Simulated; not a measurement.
Level of theory: DFT PBE, scalar-relativistic, plane waves, PAW. Settings: cutoff 420 eV, Γ-centred meshes spaced at most about 0.3 Å⁻¹, and about 0.25 Å⁻¹ or finer for metals (2π included), Gaussian smearing. No spin polarisation in the final relaxations.

These are static total energies at zero pressure. All come from trial cells, and lower structures may exist.

Question: Which of these relaxed structures of SnH2Br2 is the lowest in energy?
1.

```
CELL_PARAMETERS angstrom
4.32191 0.00000 0.00000
-2.16096 3.74289 0.00000
0.00000 0.00000 7.49695
ATOMIC_POSITIONS crystal
Sn 0.00000 0.00000 0.00000
H 0.33333 0.66667 0.79498
H 0.66667 0.33333 0.20502
Br 0.33333 0.66667 0.22430
Br 0.66667 0.33333 0.77570
```

2.

```
CELL_PARAMETERS angstrom
-2.61426 2.61426 3.75160
2.61426 -2.61426 3.75160
2.61426 2.61426 -3.75160
ATOMIC_POSITIONS crystal
Sn 0.00000 0.00000 0.00000
H 0.54994 0.54994 0.00000
H 0.45006 0.45006 0.00000
Br 0.75000 0.25000 0.50000
Br 0.25000 0.75000 0.50000
```

3.

```
CELL_PARAMETERS angstrom
4.38741 0.00000 0.00000
-2.19371 3.79961 0.00000
0.00000 0.00000 9.75672
ATOMIC_POSITIONS crystal
Sn 0.00000 0.00000 0.00000
H 0.00000 0.00000 0.46154
H 0.00000 0.00000 0.53846
Br 0.33333 0.66667 0.17053
Br 0.66667 0.33333 0.82947
```

Answer: 3. It has space group P-3m1 (No. 164); the next, 2, with space group I4/mmm (No. 139), lies 87 meV/atom higher. Counting Br or H atoms around Sn (for each partner element, those within 1.25 times its shortest distance or 1.15 times the sum of covalent radii, where it is the nearest in units of that sum or under 1.3), the lowest has Sn 6 and the next has Sn 8. The lowest and the next both hold H–H pairs as short as in free H₂ molecules.

No dispersion correction is applied, so the spacing and binding between layers, chains or molecules are poorly described (P-3m1 at 32.5 Å³/atom, P-3m1 at 24.3 Å³/atom), and this can change margins and order among such cells. H stands nearly free of neighbours here, and without spin polarisation the energy of such atoms comes out too high. With hydrogen, zero-point motion can shift such differences by 10 meV/atom or more. Cells relaxed within their symmetry can be saddle points. Some types were kept out of the candidates beforehand, so the set may lack a known form.

Time and hardware: 3 of the runs behind this (PBE cell relaxation; inputs of 5 atoms) took 33 to 76 s of wall time each, on one thread of Arm Neoverse V1. Launch command: `dft run input.yaml --threads 1 --pin off --max-ram 2560MiB --backend cpu --events-out ev --progress --plain --runs-dir out`. The hosts were shared, so the times are rough. The program was a development build.
